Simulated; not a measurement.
Computed with DFT PBE, scalar-relativistic, plane waves, PAW. All cells share a 420 eV cutoff and Γ-centred k meshes spaced at most about 0.3 Å⁻¹ (about 0.25 or finer for metals, 2π included). No spin polarisation.

These are static total energies at zero pressure.

Two relaxed structures of Ga2Te2S:

A.

```xyz
5
Lattice="-2.1571 2.1571 6.8751 2.1571 -2.1571 6.8751 2.1571 2.1571 -6.8751" Properties=species:S:1:pos:R:3 pbc="T T T"
Ga    2.1571    0.0000    3.4376
Ga    0.0000    2.1571    3.4376
Te    0.0000    0.0000    5.2202
Te    0.0000    0.0000    8.5300
S     0.0000    0.0000    0.0000
```

B.

```xyz
5
Lattice="4.8889 0.0000 0.0000 0.0000 4.8889 0.0000 0.0000 0.0000 6.5402" Properties=species:S:1:pos:R:3 pbc="T T T"
Ga    2.4445    0.0000    0.0000
Ga    0.0000    2.4445    0.0000
Te    0.0000    0.0000    1.6868
Te    0.0000    0.0000    4.8534
S     2.4445    2.4445    0.0000
```

Question: Which would you expect to be lower, and how large is the difference?

Answer: B is lower, by 0.33 eV/atom. A has space group I4/mmm (No. 139), 25.6 Å³/atom and no gap on its mesh; B has space group P4/mmm (No. 123), 31.3 Å³/atom and no gap. Counting S or Te atoms around Ga (for each partner element, those within 1.25 times its shortest distance or 1.15 times the sum of covalent radii, where it is the nearest in units of that sum or under 1.3), A has Ga 4 and B has Ga 6. The lower one is the more open, so pressure narrows the difference. In A, Ga has 4 Te at 2.80 Å and 4 Ga at 3.05 Å; Te is surrounded by 4 Ga at 2.80 Å, 1 Te at 3.31 Å and 4 S at 3.47 Å; around S lie 8 Te at 3.47 Å (long against the sum of covalent radii). In B, Ga is surrounded by 2 S at 2.44 Å and 4 Te at 2.97 Å; Te has 4 Ga at 2.97 Å, 1 Te at 3.17 Å, 1 Te at 3.37 Å and 4 S at 3.85 Å; around S lie 4 Ga at 2.44 Å and 8 Te at 3.85 Å. Both come from invented guesses.

Spin–orbit coupling, which can matter for Te, is left out. Cells relaxed within their symmetry can be saddle points.
